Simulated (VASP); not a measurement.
Crystal: BeI2.

```
Be I
1.0
     3.62952    0.00000    0.00000
     0.00000    3.62952    0.00000
     0.00000    0.00000    8.46894
Be I
1 2
Direct
  0.00000 0.00000 0.00000
  0.50000 0.50000 0.00000
  0.50000 0.50000 0.50000
```

The cell was built by a generator and needn't be a form met in nature.

```yaml
Program: VASP 6.6.1
Task: relaxation of cell and atoms
Functional: PBEsol
Potentials_or_basis: VASP PAW PBE potentials, release 64 (Be, I)
Cutoff: 600 eV
k_mesh: 7 × 7 × 3
Occupations: gaussian, width 0.05 eV
Spin: no spin polarisation
```

At the start: pressure -1.1 GPa; volume 37.19 Å³/atom.

Q: How do energy, volume and symmetry change on relaxing?

A: Over 9 steps the energy falls by 11.4 meV/atom and the volume is 34.18 Å³/atom (-8.1 %); space group P4/mmm (No. 123, to 0.05 Å).

The path:
```tsv
step	energy change (eV)	largest force (eV/Å)	pressure (GPa)	volume (Å³)
1	0.0000	0.0000	-1.14	111.56
2	-0.0179	0.0000	-0.20	107.35
3	-0.0183	0.0000	-0.04	106.67
4	-0.0263	0.0000	-0.02	105.34
5	-0.0336	0.0000	0.01	103.05
6	-0.0341	0.0000	0.06	102.24
7	-0.0341	0.0000	0.06	102.33
8	-0.0341	0.0000	-0.06	102.68
9	-0.0341	0.0000	-0.01	102.55
```

Final structure:
```
Be I
1.0
     3.58551    0.00000    0.00000
     0.00000    3.58551    0.00000
     0.00000    0.00000    7.97707
Be I
1 2
Direct
  0.00000 0.00000 0.00000
  0.50000 0.50000 0.00000
  0.50000 0.50000 0.50000
```

Caveat: the PAW data sets were made with another functional, which shifts forces and pressure a little; this functional lacks dispersion, which binds the layers, so the pressure and a relaxed spacing across them are unreliable.

Run time: the PBEsol cell relaxation behind this (3 atoms in its input) took 4.6 min (wall time) on one MPI rank of Intel Xeon Platinum 8375C (Ice Lake). Command: `mpirun -np 1 vasp_std > vasp.out`. The host was shared with other jobs, which can slow a run.
